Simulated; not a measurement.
## Formation energy of SiOs

```xyz
2
Lattice="2.9586 0.0000 0.0000 0.0000 2.9586 0.0000 0.0000 0.0000 2.9586" Properties=species:S:1:pos:R:3 pbc="T T T"
Si    1.4793    1.4793    1.4793
Os    0.0000    0.0000    0.0000
```

The cell comes from a relaxation on PAW files under the same functional, begun from a database entry that needn't be the ground state.

Level of theory: DFT with PBE, scalar-relativistic, in the program; a Γ-centred 14×14×14 k mesh, Fermi–Dirac smearing of 0.05 eV, no spin polarisation. LAPW: all electrons, basis error target 0.5 meV/atom; PAW: frozen-core files, cutoff 420 eV; crystal datasets: all electrons, by PAW datasets that the program makes for each cell.

The elements are taken as Os hcp, Si diamond, each relaxed on PAW files under the same functional and computed by the same method as the compound; zero-point and thermal terms are left out.

Spin–orbit coupling is left out, which matters for the heavy atoms.

Q: What is the formation energy by LAPW, and how far do the other methods lie from it?

A: -0.326 eV/atom; PAW -0.7 meV/atom; crystal datasets +0.2 meV/atom. The compound is bound against these elements; other compounds of the system weren't compared.

Q: Give the LAPW value for one formula unit in kJ/mol.

A: -0.326 eV/atom × 2 atoms × 96.485 kJ/(mol·eV) = -62.9 kJ/mol, at zero temperature and without zero-point motion.

Timing: 3 timed runs behind this (inputs of 2 atoms) took 7.3 to 69 s of wall time each, on one thread of Arm Neoverse N1. Launch command: `dft run input.yaml --threads 1 --pin off --max-ram 2048MiB --backend cpu --events-out ev --progress --plain --runs-dir out`. The hosts were shared, so the times are rough. The program was a development build.
